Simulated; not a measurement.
ThB₁₂ (UB12-type structure)

Method: PBE with spin–orbit coupling; two-component spinors; PAW, 420 eV, Γ-centred 6×6×6 mesh, 0.05 eV Gaussian smearing; PAW files: the program's generated set soft_2.

```
Th B
1.0
     0.00000    3.79884    3.79884
     3.79884    0.00000    3.79884
     3.79884    3.79884    0.00000
Th B
1 12
Direct
  0.00000 0.00000 0.00000
  0.83723 0.50000 0.50000
  0.16277 0.50000 0.50000
  0.50000 0.16277 0.83723
  0.50000 0.83723 0.16277
  0.50000 0.50000 0.83723
  0.16277 0.83723 0.50000
  0.83723 0.16277 0.50000
  0.50000 0.50000 0.16277
  0.50000 0.83723 0.50000
  0.16277 0.50000 0.83723
  0.50000 0.16277 0.50000
  0.83723 0.50000 0.16277
```

The start was a prototype's sites filled with these elements, not a measured cell.

The pressure at this geometry is 0.0 GPa.

Problem. Which orbitals carry the states at the Fermi level, and how many states are there?

Solution. Within 0.1 eV of it: B 2p 67 %, Th 5f 19 %, Th 6d 12 % (shares among the projected shells). The density of states at the Fermi level is about 2.1 states/eV per cell, averaged over 0.3 eV.

Density of states (tetrahedra, averaged over 0.5 eV; states/eV per cell of 13 atoms; energy in eV from the Fermi level; projections on Löwdin-orthogonalised atomic orbitals, summed over sites):

| E | total | B 2p | Th 5f j=5/2 | Th 5f j=7/2 | B 2s | Th 6d |
| --- | --- | --- | --- | --- | --- | --- |
| -7.60 | 4.2 | 2.5 | 0.0 | 0.0 | 1.2 | 0.2 |
| -7.10 | 2.5 | 1.5 | 0.0 | 0.0 | 0.7 | 0.1 |
| -6.60 | 3.6 | 2.4 | 0.0 | 0.0 | 0.8 | 0.2 |
| -6.10 | 2.7 | 1.9 | 0.0 | 0.0 | 0.5 | 0.2 |
| -5.60 | 3.7 | 2.7 | 0.0 | 0.0 | 0.6 | 0.2 |
| -5.10 | 4.2 | 3.1 | 0.0 | 0.0 | 0.6 | 0.3 |
| -4.60 | 3.9 | 3.1 | 0.0 | 0.0 | 0.5 | 0.2 |
| -4.10 | 4.5 | 3.8 | 0.0 | 0.0 | 0.3 | 0.3 |
| -3.60 | 4.6 | 3.8 | 0.0 | 0.1 | 0.4 | 0.2 |
| -3.10 | 4.4 | 3.6 | 0.0 | 0.0 | 0.3 | 0.2 |
| -2.60 | 4.2 | 3.4 | 0.0 | 0.0 | 0.2 | 0.3 |
| -2.10 | 6.7 | 5.7 | 0.1 | 0.1 | 0.3 | 0.5 |
| -1.60 | 5.8 | 5.0 | 0.1 | 0.1 | 0.2 | 0.3 |
| -1.10 | 1.6 | 1.2 | 0.1 | 0.1 | 0.0 | 0.2 |
| -0.60 | 1.3 | 0.9 | 0.1 | 0.1 | 0.0 | 0.2 |
| -0.10 | 1.9 | 1.2 | 0.2 | 0.2 | 0.0 | 0.2 |
| 0.40 | 2.1 | 1.4 | 0.3 | 0.3 | 0.0 | 0.2 |
| 0.90 | 2.7 | 1.6 | 0.4 | 0.4 | 0.1 | 0.1 |
| 1.40 | 1.3 | 0.8 | 0.3 | 0.2 | 0.0 | 0.1 |
| 1.90 | 3.0 | 1.3 | 0.6 | 0.6 | 0.2 | 0.2 |
| 2.40 | 1.7 | 0.7 | 0.3 | 0.4 | 0.1 | 0.1 |
| 2.90 | 4.2 | 1.0 | 1.5 | 1.0 | 0.3 | 0.1 |
| 3.40 | 3.1 | 0.9 | 1.1 | 0.8 | 0.1 | 0.1 |
| 3.90 | 5.3 | 1.3 | 1.9 | 1.6 | 0.2 | 0.3 |
| 4.40 | 7.9 | 1.9 | 2.5 | 2.6 | 0.3 | 0.5 |

Wall time of the runs with 13 atoms in the input: PBE single point, 13 s; PBE single point with spin-orbit coupling, 23 s. They ran on 8 threads (processor not recorded). The times give a sense of scale, and aren't a controlled comparison. The program was a development build.
